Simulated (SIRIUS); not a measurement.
Crystal: HfS2.

```
Hf S
1.0
     4.86015    0.00000    0.00000
     0.00000    4.86015    0.00000
     0.00000    0.00000    3.82995
Hf S
1 2
Direct
  0.00000 0.00000 0.00000
  0.50000 0.00000 0.00000
  0.00000 0.50000 0.00000
```

The cell was built by a generator and needn't be a form met in nature.

Base run:

```yaml
Program: SIRIUS 7.10.0
Functional: PBE
Potentials_or_basis: PseudoDojo 0.4.1 PBE standard (scalar relativistic)
Cutoff: 807 eV
Density_cutoff: 3227 eV
k_mesh: 6 × 6 × 7
Occupations: fermi-dirac, width 0.05 eV
Spin: no spin polarisation
Hubbard_terms: Hf d U = 2 eV
```

Its results: band gap on the k mesh none (metal or under the smearing width); pressure 0.8 GPa.

Question: After a change of settings the same cell gave: band gap on the k mesh none (metal or under the smearing width); pressure 3.1 GPa. Which change was it?
A. hubbard terms from Hf d U = 2 eV to none; hubbard projectors from orthogonalised atomic orbitals to none; start of the occupations from the program's own to none
B. hubbard terms from Hf d U = 2 eV to Hf d U = 4 eV
C. hubbard terms from Hf d U = 2 eV to Hf d U = 6 eV

Answer: C.

Caveats: this functional lacks dispersion, which binds the layers, so the pressure and a relaxed spacing across them are unreliable; U without spin polarisation on a metal has little footing.

Wall time of the runs with 3 atoms in the input: PBE single point, 2 min on one thread of Arm Neoverse V1; PBE+U single point (4 runs), 2 to 2.9 min each on one thread of Arm Neoverse V2. The times give a sense of scale, and aren't a controlled comparison. The hosts were shared with other jobs.
